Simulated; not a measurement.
## How far is PAW off for TePt?

```yaml
crystal:
  lattice:
    - [0.00000, 3.01563, 3.01563]
    - [3.01563, 0.00000, 3.01563]
    - [3.01563, 3.01563, 0.00000]
  atoms:
    - { symbol: Pt, position: [0.00000, 0.00000, 0.00000] }
    - { symbol: Te, position: [0.25000, 0.25000, 0.25000] }
```

Atoms are numbered in the order listed.

Conventional cell: a = 6.031 Å, b = 6.031 Å, c = 6.031 Å, α = 90.00°, β = 90.00°, γ = 90.00°. Pt (atom 1) has 4 Te at 2.61 Å as nearest neighbours. Around Te (atom 2) lie 4 Pt at 2.61 Å.

The structure comes from a relaxation in the same program, started in the zincblende type, and has space group F-43m. Whether it is a known phase or the ground state wasn't checked.

Spin–orbit coupling is left out, though it moves levels of the heavy atoms by tenths of an eV or more.

Levels of theory: DFT, PBE, PAW with the program's default frozen-core files, scalar-relativistic; DFT, PBE, all-electron PAW with datasets made for the crystal, scalar-relativistic; DFT, PBE, all-electron LAPW, scalar-relativistic.

For PAW: a Γ-centred 9×9×9 k mesh, Fermi–Dirac smearing of 0.05 eV, cutoff 420 eV, no spin polarisation. The crystal-made all-electron datasets (AE datasets) take a cutoff of 240 eV at this cell. LAPW targets a basis error of 0.5 meV/atom. The runs share mesh, smearing and spin set-up. Plane-wave (PAW) pressures include the program's estimate of the Pulay term.

Stress and pressure are positive in compression.

Levels count from the Fermi level.

```tsv
quantity	PAW	AE datasets	LAPW
pressure (GPa)	0.00	0.01	0.01
highest filled level at X (eV)	-1.289	-1.289	-1.289
lowest empty level at X (eV)	4.132	4.132	4.132
highest filled level at L (eV)	-2.558	-2.558	-2.558
lowest empty level at L (eV)	0.745	0.745	0.745
highest filled level at W (eV)	-0.634	-0.633	-0.633
lowest empty level at W (eV)	5.630	5.630	5.630
```

Run times: 3 timed runs behind this (inputs of 2 atoms) took 20 to 55 s of wall time each, on one thread (processor not recorded). The program was a development build.
